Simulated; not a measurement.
Level of theory: DFT PBE, scalar-relativistic, plane waves, PAW. All cells share a 420 eV cutoff and Γ-centred k meshes spaced at most about 0.3 Å⁻¹ (about 0.25 or finer for metals, 2π included). Spin is collinear in cells that carry moments; the others ran without spin or lost their moments.

These are static total energies at zero pressure.

Task: Order these relaxed structures of CdO5 by energy, lowest first, with the energy over the lowest of them.
A.
(parallel moments up to 1.5 μB)
```xyz
6
Lattice="3.4432 0.0000 0.0000 -1.7216 2.9819 0.0000 0.0000 0.0000 9.5452" Properties=species:S:1:pos:R:3 pbc="T T T"
Cd    0.0000    0.0000    0.0000
O     1.7216    0.9940    1.0936
O     0.0000    0.0000    3.6736
O     1.7216    0.9940    4.7726
O     0.0000    0.0000    5.8716
O     1.7216    0.9940    8.4516
```

B.
(parallel moments up to 1.6 μB)
```xyz
6
Lattice="4.3366 0.0000 0.0000 -2.1683 3.7556 0.0000 0.0000 0.0000 4.1072" Properties=species:S:1:pos:R:3 pbc="T T T"
Cd    0.0000    0.0000    2.0536
O    -1.4537    2.5179    0.0000
O     0.0000    2.5037    2.0536
O     2.9074    0.0000    0.0000
O     2.1683    1.2519    2.0536
O     0.7146    1.2377    0.0000
```

C.
(no moments)
```xyz
6
Lattice="5.0118 0.0000 0.0000 -2.5059 4.3404 0.0000 0.0000 0.0000 2.7884" Properties=species:S:1:pos:R:3 pbc="T T T"
Cd    0.0000    0.0000    0.0000
O     0.0000    2.8936    0.0000
O     2.5059    1.4468    0.0000
O     2.5059    0.0000    1.3942
O     1.2530    2.1702    1.3942
O    -1.2530    2.1702    1.3942
```

Result: B (0 meV/atom), A (45 meV/atom), C (116 meV/atom). Forms: B P-62m; A P-6m2; C P6/mmm. Counting O atoms around Cd (those within 1.25 times the shortest such distance or 1.15 times the sum of covalent radii; the shortest distance is added where it is long for a bond): B has Cd 12 from 2.5 Å; A has Cd 6; C has Cd 18 from 2.9 Å. All come from invented guesses. The lowest form computed isn't among them: it has space group P6/mmm (No. 191), 22.4 Å³/atom and lies 0.70 eV/atom below the best shown. Even the lowest of the cells shown lies +1.22 eV/atom against the elements.

Weakly bound directions are ill-defined at this level, which has no dispersion term (P-6m2), and this can change margins and order among such cells. A magnetic state wasn't ruled out in cells without spin, among them P6/mmm. The magnetic state reached may not be the lowest. Cells relaxed within their symmetry can be saddle points. Some types were kept out of the candidates beforehand, so the set may lack a known form.
